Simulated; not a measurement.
**N started on an O site in monoclinic HfO2, 96 atoms, charge 0 (first site at 0.276, 0.629, 0.510 in fractions of the cell)**

All numbers come from an electronic-structure code (PAW, plane waves, no spin–orbit coupling) at the single k point (¼, ¼, ¼) without its symmetry partners. The atoms were relaxed with PBEsol in a fixed cell; other functionals are single points on those atoms unless said otherwise. The valence top and gap of the host come from its small cell on a dense mesh, with the band extrema sought between the mesh points, lined up by the mean potential, PBEsol gap 3.97 eV, HSE06 gap 5.67 eV.

Relaxed structure:

```
CELL_PARAMETERS angstrom
10.19203 0.00000 -0.02812
0.00000 10.35305 0.00000
-1.73065 0.00000 10.39827
ATOMIC_POSITIONS crystal
Hf 0.13820 0.02216 0.10357
Hf 0.13761 0.02211 0.60425
Hf 0.13806 0.52174 0.10396
Hf 0.13997 0.52181 0.60671
Hf 0.63860 0.02219 0.10366
Hf 0.63867 0.02194 0.60366
Hf 0.63888 0.52185 0.10413
Hf 0.63812 0.52226 0.60327
Hf 0.36163 0.27177 0.14655
Hf 0.36043 0.27099 0.64553
Hf 0.36183 0.77218 0.14573
Hf 0.36077 0.77425 0.64622
Hf 0.86138 0.27185 0.14549
Hf 0.86125 0.27232 0.64529
Hf 0.86024 0.77237 0.14476
Hf 0.86137 0.77168 0.64594
Hf 0.35957 0.47935 0.39528
Hf 0.36190 0.47839 0.89673
Hf 0.36199 0.97890 0.39547
Hf 0.36114 0.97946 0.89622
Hf 0.86219 0.47842 0.39601
Hf 0.86093 0.47923 0.89543
Hf 0.86033 0.97935 0.39568
Hf 0.86102 0.97921 0.89540
Hf 0.13866 0.22819 0.35419
Hf 0.13840 0.22930 0.85427
Hf 0.13715 0.73122 0.35195
Hf 0.13830 0.72901 0.85464
Hf 0.63814 0.22920 0.35354
Hf 0.63831 0.22920 0.85352
Hf 0.63841 0.72818 0.35392
Hf 0.63772 0.72899 0.85384
O 0.03532 0.16912 0.16970
O 0.03522 0.16895 0.67067
O 0.03501 0.67011 0.16936
O 0.03510 0.66821 0.67173
O 0.53614 0.16980 0.16915
O 0.53581 0.17033 0.66882
O 0.53628 0.66987 0.16943
O 0.53552 0.67001 0.66984
O 0.46434 0.41974 0.08068
O 0.46242 0.42094 0.58036
O 0.46383 0.92044 0.08033
O 0.46375 0.92065 0.57954
O 0.96374 0.41953 0.07921
O 0.96383 0.41797 0.57739
O 0.96390 0.91946 0.07907
O 0.96389 0.91865 0.57897
O 0.46385 0.32857 0.33040
O 0.46424 0.33124 0.82961
O 0.46418 0.83054 0.32974
O 0.46436 0.83175 0.83171
O 0.96490 0.33233 0.32852
O 0.96422 0.33241 0.82894
O 0.96406 0.83296 0.32791
O 0.96407 0.83195 0.82956
O 0.03495 0.08170 0.42046
O 0.03540 0.08177 0.91992
O 0.03809 0.58345 0.42061
O 0.03530 0.58177 0.92055
O 0.53662 0.07998 0.41898
O 0.53575 0.08144 0.91951
O 0.53755 0.57857 0.41789
O 0.53609 0.58088 0.92020
O 0.22315 0.37970 0.23992
O 0.22408 0.37904 0.74113
O 0.22368 0.88008 0.23949
O 0.22258 0.88031 0.74037
O 0.72391 0.37966 0.24004
O 0.72314 0.37981 0.73922
O 0.72320 0.87963 0.23969
O 0.72324 0.87962 0.73964
O 0.27616 0.12980 0.00986
O 0.27657 0.12707 0.51000
O 0.27624 0.62952 0.01084
O 0.77630 0.12972 0.00935
O 0.77648 0.12960 0.50958
O 0.77622 0.62974 0.00946
O 0.77704 0.62953 0.50989
O 0.27628 0.12117 0.25981
O 0.27621 0.12172 0.75995
O 0.27497 0.62205 0.25979
O 0.27718 0.62124 0.76279
O 0.77658 0.12132 0.25938
O 0.77609 0.12140 0.75948
O 0.77746 0.62153 0.25990
O 0.77577 0.62142 0.75954
O 0.22272 0.36681 0.49064
O 0.22334 0.37138 0.99059
O 0.22204 0.87076 0.48924
O 0.22356 0.87136 0.99018
O 0.72320 0.37140 0.48945
O 0.72336 0.37136 0.98964
O 0.72320 0.87099 0.48981
O 0.72320 0.87147 0.98962
N 0.28268 0.62445 0.51535
```

Chemical potentials μ are those of reference phases of the elements at zero temperature by the same functional (the usual solids, diamond for C, grey Sn, and the molecules H2, N2, O2, F2, Cl2, Br2 and S8).

| functional | E(defect) − E(host) − Σ nμ + q·E_VBM (eV) | monopole (eV) | alignment (eV) | formation energy at E_F = VBM (eV) | moment (μB) | wall time, shared host |
| --- | --- | --- | --- | --- | --- | --- |
| PBEsol | 5.53 | 0.00 | 0.00 | 5.53 | 1.0 | 9.2 s on NVIDIA GB200 (relaxation) |
| HSE06 | 5.80 | 0.00 | 0.00 | 5.80 | 1.0 | 100 s on NVIDIA GB200 |

HSE06 one-electron levels near the gap (the ten most localised at most), from the host's valence top:

| level (eV) | spin | filling | atoms sharing it | element of the atom with most weight |
| --- | --- | --- | --- | --- |
| -0.29 | up | 1.00 | 14.9 | N |
| -0.28 | up | 1.00 | 28.5 | N |
| -0.19 | down | 1.00 | 20.0 | N |
| -0.14 | down | 1.00 | 34.9 | spread |
| -0.13 | up | 1.00 | 37.0 | spread |
| -0.10 | up | 1.00 | 39.2 | spread |
| -0.09 | down | 1.00 | 22.3 | N |
| -0.01 | down | 1.00 | 8.9 | N |
| 2.22 | down | 0.00 | 2.8 | N |
| 5.92 | down | 0.00 | 71.0 | spread |

PBEsol tends to spread a hole over several anions where a hybrid would trap it on one, and single points on PBEsol atoms lack that distortion.

All elements are taken at their own reference at once; growth conditions shift these energies, within the limits that competing phases set.

One k point and a cell of this size can leave errors of several tenths of an eV in such numbers.
